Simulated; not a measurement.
## Formation energy of WC-type LaP

Computed with an electronic-structure code (plane waves, PAW, 500 eV cutoff): r²SCAN, scalar-relativistic, no spin polarisation, Γ-centred 10×10×10 mesh, 0.05 eV Gaussian smearing; PAW files: the program's generated set soft_2.

This is a trial structure; measured cells of the compound in the Crystallography Open Database are in space group Fm-3m (rock salt).

The structure is hexagonal, space group P-6m2 (No. 187). The conventional cell has a = 4.135 Å, b = 4.135 Å, c = 3.782 Å, α = 90.00°, β = 90.00°, γ = 120.00°. Around La (site symmetry -6m2) lie 6 P at 3.05 Å. P (site symmetry -6m2) has 6 La at 3.05 Å as nearest neighbours. (Neighbours are counted to 15 % beyond the shortest distance.)

The elements were computed in their standard states with the same datasets, cutoff and functional. Absolute energies hang on the potentials; compare differences alone.

Energy of the relaxed cell (2 atoms, smearing extrapolated to zero): -7026.913 eV. Elements, in eV/atom: La -6264.678, P -759.165.

Question: What is the formation energy?

Answer: [-7026.913 − (1 × -6264.678 + 1 × -759.165)] / 2 = -1.53 eV/atom, or -148 kJ per mole of atoms.

The value is for 0 K, without zero-point energy. A negative value shows stability against the elements alone, not against other compounds or structures.

Bader charges against formal ones: La +1.67 (+3), P −1.67 (−3). The cations give up 56 % of the formal charge; Bader charges stay under formal ones because the anions' density reaches into the cations' basins, the more so the higher the formal charge and the softer the anion.

Formal charges La³⁺, P³⁻ balance and leave closed shells on every ion, so a gap is expected, but the run's is only 0.01 eV, under the smearing width; semilocal functionals make gaps too small.

For elements this heavy, spin–orbit coupling would shift levels and gaps; it isn't included here.

Timing: the r2SCAN single point behind this (2 atoms in its input) took 31 s of wall time on 2 threads of Arm Neoverse V2, with a peak memory of 0.53 GiB. Command: `dft run input.yaml --threads 2 --pin off --max-ram 2662MiB --backend cpu --events-out ev --progress --plain --runs-dir out`. The host was shared, and the program was a development build.
